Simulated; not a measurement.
**A decomposition energy, worked out: ErSi2**

Method: DFT PBE, scalar-relativistic, plane waves, PAW, and for the lanthanide a 4f-in-core norm-conserving potential. Settings: cutoff 770 eV, Γ-centred meshes spaced at most about 0.3 Å⁻¹, and about 0.25 Å⁻¹ or finer for metals (2π included), Gaussian smearing. No spin polarisation.

The zero of energy is the elements' standard structures at the same level; no fitted shifts are applied.

All energies are static (0 K, no zero-point motion).

A trial structure of ErSi2 (reached from: TiB2 type (P6/mmm); relaxed: space group P6/mmm (No. 191), a = 4.090 Å, c = 3.877 Å) has a formation energy of -0.478 eV/atom. It holds Si–Si nets (shortest 2.36 Å). At its composition the lowest mixture among the elements and 3 reference phases computed alike (others may be missing) consists of these:

```
      phase   source  ΔE_f (eV/atom)
 Si (solid)  element          -0.001
ErSi (Cmcm)      COD          -0.819
```

The lowest database cell of Si (-0.001) lies slightly below the reference, hence the non-zero entry.

Task: Write the balanced decomposition and find its energy per atom, per formula unit and per mole of formula units.

Result: Balancing Er and Si gives ErSi2 → Si + ErSi. The left side holds 3 atoms, and the products take 1/3 (Si) and 2/3 (ErSi) of them. The mixture therefore lies at 1/3 × (-0.001) + 2/3 × (-0.819) = -0.546 eV/atom. The reaction energy is -0.546 − (-0.478) = -0.068 eV/atom. Times 3 atoms that is -0.204 eV per ErSi2, and times 96.485 it is -20 kJ per mole of ErSi2. Decomposition is downhill, so the trial structure is unstable against this mixture.

The lanthanide is trivalent by construction, without f bands, f moments or other valences. The reference runs of the other elements, and any phases without the lanthanide, used 420 eV, which shifts energies against them by under 10 meV/atom. The lanthanide's reference is the lowest of its hcp, dhcp and fcc cells.
